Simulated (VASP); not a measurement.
**VASP 6.6.1 run: CsI**

INCAR

```
LREAL = .FALSE.
LCHARG = .FALSE.
ISIF = 2
EDIFF = 1E-7
ISMEAR = -1
IBRION = -1
LASPH = .TRUE.
GGA = PE
NBANDS = 15
SIGMA = 0.02
ENCUT = 520
PREC = Normal
NELM = 120
LWAVE = .FALSE.
NSW = 0
```

KPOINTS

```
KPOINTS created by Atomic Simulation Environment
0
Gamma
6 6 6
0 0 0
```

POSCAR

```
Cs I
 1.0000000000000000
     0.0000000000000000    3.8737447475000000    3.9029438285000002
     3.8737447475000000    0.0000000000000000    3.9029438285000002
     3.8737447475000000    3.8737447475000000    0.0000000000000000
 Cs  I
   1   1
Cartesian
  0.0000000000000000  0.0000000000000000  0.0000000000000000
  3.8737447475000000  3.8737447475000000  3.9029438285000002
```

The recommended PBE PAW datasets give the neutral cell 16 valence electrons.

Command

```
mpirun -np 1 vasp_std
```

OSZICAR

```
N       E                     dE             d eps       ncg     rms          rms(c)
DAV:   1     0.905984740733E+02    0.90598E+02   -0.58821E+03   900   0.860E+02
DAV:   2     0.311107503500E+01   -0.87487E+02   -0.80268E+02  1287   0.136E+02
DAV:   3    -0.550148540823E+01   -0.86126E+01   -0.85798E+01  1180   0.471E+01
DAV:   4    -0.563846414035E+01   -0.13698E+00   -0.13696E+00  1117   0.728E+00
DAV:   5    -0.564011942290E+01   -0.16553E-02   -0.16553E-02  1250   0.823E-01    0.160E+00
DAV:   6    -0.550156937250E+01    0.13855E+00   -0.15143E-01  1117   0.158E+00    0.118E+00
DAV:   7    -0.548933961218E+01    0.12230E-01   -0.12715E-01  1187   0.145E+00    0.681E-01
DAV:   8    -0.550186258763E+01   -0.12523E-01   -0.14181E-02   914   0.619E-01    0.836E-02
DAV:   9    -0.550265881957E+01   -0.79623E-03   -0.13732E-03  1152   0.179E-01    0.674E-02
DAV:  10    -0.550292407184E+01   -0.26525E-03   -0.31153E-04   914   0.957E-02    0.421E-02
DAV:  11    -0.550292608477E+01   -0.20129E-05   -0.55502E-05  1124   0.341E-02    0.485E-03
DAV:  12    -0.550293326204E+01   -0.71773E-05   -0.11095E-05   942   0.201E-02    0.779E-03
DAV:  13    -0.550293338661E+01   -0.12458E-06   -0.61324E-07  1180   0.378E-03    0.226E-03
DAV:  14    -0.550293349692E+01   -0.11030E-06   -0.15403E-07   927   0.226E-03    0.850E-04
DAV:  15    -0.550293355743E+01   -0.60513E-07   -0.32718E-08   821   0.946E-04
   1 F= -.55029336E+01 E0= -.55029336E+01  d E =-.106245E-11
```

From OUTCAR

```
k-points           NKPTS =     30   k-points in BZ     NKDIM =     30   number of bands    NBANDS=     15

   NELECT =      16.0000    total number of electrons

   dimension x,y,z NGX =    32 NGY =   32 NGZ =   32
   dimension x,y,z NGXF=    64 NGYF=   64 NGZF=   64

  energy-cutoff  :      520.00
  volume of cell :      117.13
      direct lattice vectors                 reciprocal lattice vectors
     0.000000000  3.873744747  3.902943829    -0.129074070  0.129074070  0.128108428
     3.873744747  0.000000000  3.902943829     0.129074070 -0.129074070  0.128108428
     3.873744747  3.873744747  0.000000000     0.129074070  0.129074070 -0.128108428

 k-points in reciprocal lattice and weights: KPOINTS created by Atomic Simulation Env
   0.00000000  0.00000000  0.00000000       0.005
   0.16666667 -0.00000000  0.00000000       0.037
   0.33333333  0.00000000  0.00000000       0.037
   0.50000000 -0.00000000  0.00000000       0.019
   0.16666667  0.16666667  0.00000000       0.009
   0.33333333  0.16666667  0.00000000       0.037
   0.50000000  0.16666667  0.00000000       0.037
  -0.33333333  0.16666667  0.00000000       0.037
   ...

 E-fermi :  -0.2011

 k-point     1 :       0.0000    0.0000    0.0000
  band No.  band energies     occupation
      1     -20.6084      2.00000
      2     -10.8817      2.00000
      3      -7.4083      2.00000
      4      -7.4083      2.00000
      5      -7.4064      2.00000
      6      -0.6862      2.00000
      7      -0.6766      2.00000
      8      -0.6766      2.00000
      9       3.2500      0.00000
     10       4.9602      0.00000
     11       4.9987      0.00000
     12       4.9987      0.00000
     13       5.5320      0.00000
     14       5.5575      0.00000
     15       8.1668      0.00000

 k-point     2 :       0.1667   -0.0000    0.0000
  band No.  band energies     occupation
      1     -20.6064      2.00000
      2     -10.8925      2.00000
      3      -7.4087      2.00000
      4      -7.4082      2.00000
      5      -7.3959      2.00000
      6      -0.9210      2.00000
      7      -0.7745      2.00000
      8      -0.7707      2.00000
      9       3.7832      0.00000
     10       4.9619      0.00000
     11       5.2354      0.00000
     12       5.2570      0.00000
     13       5.9069      0.00000
     14       5.9378      0.00000
     15       8.8912      0.00000

 k-point     3 :       0.3333    0.0000    0.0000
  band No.  band energies     occupation
      1     -20.6023      2.00000
      2     -10.9138      2.00000
      3      -7.4108      2.00000
      4      -7.4094      2.00000
      5      -7.3726      2.00000
      6      -1.3097      2.00000
      7      -0.9440      2.00000
      8      -0.9431      2.00000
      9       4.7784      0.00000
     10       5.2873      0.00000
     11       5.9649      0.00000
     12       5.9780      0.00000
     13       6.8598      0.00000
     14       6.9037      0.00000
     15       8.6078      0.00000

 ...

  Total        0.2762310      0.2762310      0.1659529      0.0000000     -0.0000000     -0.0000000
  in kB        3.7783200      3.7783200      2.2699233      0.0000000     -0.0000000     -0.0000000
  external PRESSURE =       3.2755211 kB  Pullay stress =       0.0000000 kB

 POSITION                                       TOTAL-FORCE (eV/Angst)
 -----------------------------------------------------------------------------------
      0.00000      0.00000      0.00000        -0.000000      0.000000      0.000000
      3.87374      3.87374      3.90294         0.000000     -0.000000      0.000000
 -----------------------------------------------------------------------------------
    total drift:                                0.000000     -0.000000     -0.000000

  FREE ENERGIE OF THE ION-ELECTRON SYSTEM (eV)
  ---------------------------------------------------
  free  energy   TOTEN  =        -5.5029335574 eV

  energy  without entropy=       -5.5029335574  energy(sigma->0) =       -5.50293356
```

It converged. Results: gap between bands v and c on the k mesh 3.93 eV; least direct gap on the k mesh 3.93 eV; pressure 0.3 GPa. Band v is the last that the valence electrons fill when counted band by band, and c is the next.

On sound settings PBE gives a gap of 3.93 eV on its mesh and a pressure of 0.3 GPa for the intended cell.

The run took about 32 s on one core of a shared host (Intel Xeon Platinum 8488C) and held 0.2 GiB at most.
